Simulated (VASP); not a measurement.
# CHClF₂: self-consistent run

CHClF₂, molecule in box, 5 atoms in the cell. PBE; PAW potentials F, C, Cl, H (PBE set).

What the run is for: energy.

## Input

INCAR:
```
SYSTEM = HCClF2
  GGA = PE
  ISMEAR = 0
  SIGMA = 0.03
  LWAVE = .FALSE.
  LCHARG = .FALSE.
  ISIF = 0
  PREC = Accurate
  LASPH = .TRUE.
  LREAL = .FALSE.
  ALGO = Normal
  EDIFF = 1E-6
  NELM = 120
  GGA_COMPAT = .FALSE.
  ENCUT = 720
  EFERMI = MIDGAP
  NELMDL = -8
```

KPOINTS:
```
k-points
0
Gamma
  1 1 1
```

POSCAR:
```
HCClF2
1.0
   12.0000000000      0.0000000000      0.0000000000
    0.0000000000     11.0000000000      0.0000000000
    0.0000000000      0.0000000000     11.0000000000
F C Cl H
2 1 1 1
Direct
    0.5321083300      0.4383590900      0.5939636400
    0.5992166700      0.4221954500      0.4122181800
    0.5379833300      0.4921500000      0.4854181800
    0.4029500000      0.5089954500      0.4245909100
    0.5762500000      0.5816227300      0.4988272700
```

Commands:
```
cat potpaw_PBE.64/F/POTCAR potpaw_PBE.64/C/POTCAR potpaw_PBE.64/Cl/POTCAR potpaw_PBE.64/H/POTCAR > POTCAR
mpirun -np 1 vasp_gam > vasp.out
```

## Result

- Gap on the mesh (eV): 7.168
- Fermi level (eV): -4.321

Levels at the zone centre (eV from the valence top there):

| 1 | 2 | 3 |
|---|---|---|
| -0.012 | 0.000 | 7.168 |

The largest force is 1.428 eV/A.

VASP 6.6.1 took 167 s on 1 core (AMD EPYC 7R13 (Zen 3)), a shared host.
